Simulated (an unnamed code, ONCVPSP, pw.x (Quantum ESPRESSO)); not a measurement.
Equation-of-state test of one ONCV potential (aluminium)

```
Element                 : aluminium
Generator               : ONCVPSP 4.0.1.1 (patched build)
Type                    : optimised norm-conserving Vanderbilt (ONCV)
Functional              : LDA (Perdew-Wang 92)
Relativity              : scalar-relativistic
Frozen core             : [Ne]
Valence charge          : 3
Reference configuration : 3s2 3p1
Partial waves           : 3s: rc 1.55 bohr, ncon 3, nbas 6, qcut 4.9 1/bohr, local; 3p: rc 2.25 bohr, ncon 4, nbas 8, qcut 3.8 1/bohr, 2 projectors, debl 2.3 Ha; d scattering state at 0.28 Ha: rc 2.10 bohr, ncon 4, nbas 8, qcut 5.1 1/bohr, 1 projector
Local potential         : the s channel
Core correction         : Teter function fitted to the true core (icmod 2), fcfact 0.7
```

Atomic tests: cutoffs needed: 5.6 Ha and 18 Ha (the cutoffs (Ha) at which the residual kinetic energy of the hardest occupied pseudo-wave falls to 1 and 0.1 mHa per electron); ghost test: no bound ghost flagged; no localised positive-energy state flagged; largest excitation error: +23 meV (all-electron minus pseudo) for 3s1 3p0, out of 4 test configurations.

Crystal test: bcc Al in pw.x 7.5, no spin, 14³ k-points, Fermi–Dirac smearing 0.01 Ry, cutoffs 50/200 Ry. The reference is all-electron LAPW (unnamed code) with the same functional, mesh and smearing; V0 and B0 come from Birch–Murnaghan fits to the pressures at five volumes. Errors are pseudo minus all-electron; Δ is the rms difference of the E(V) curves that follow from these fits, minima aligned, over ±6 % about the mean V0. Mesh and smearing are coarse, so the numbers serve the comparison and aren't converged zero-temperature values; the lattice is a test structure that the element need not adopt.

```
V (Å³/atom)  P all-electron (GPa)  P pseudo (GPa)
     15.411                  4.35            3.94
     15.816                  2.08            1.72
     16.222                  0.10           -0.21
     16.628                 -1.63           -1.91
     17.033                 -3.14           -3.39
```

All-electron: a0 = 3.191 Å (V0 = 16.24 Å³/atom), B0 = 73.6 GPa.

Pseudopotential: mean pressure error (GPa): -0.32; a0 (Å): 3.186; a0 error (%): -0.14; B0 error (%): -0.3; Δ (meV/atom): 1.1.

Question: At the middle volume, how do free energy and pressure move when the wave cutoff is lowered (ecutrho kept at four times it)?

Answer:

| cutoff (Ry) | shift of F (meV/atom) | shift of P (GPa) |
| --- | --- | --- |
| 22 | +4.3 | -0.10 |
| 30 | +1.3 | +0.00 |
| 40 | +0.7 | -0.03 |

The run at the middle volume (104 k-points, 6 iterations) took about 9.4 s on one core of a shared host (Neoverse-N1, 64 threads, 124 GiB, load 45).
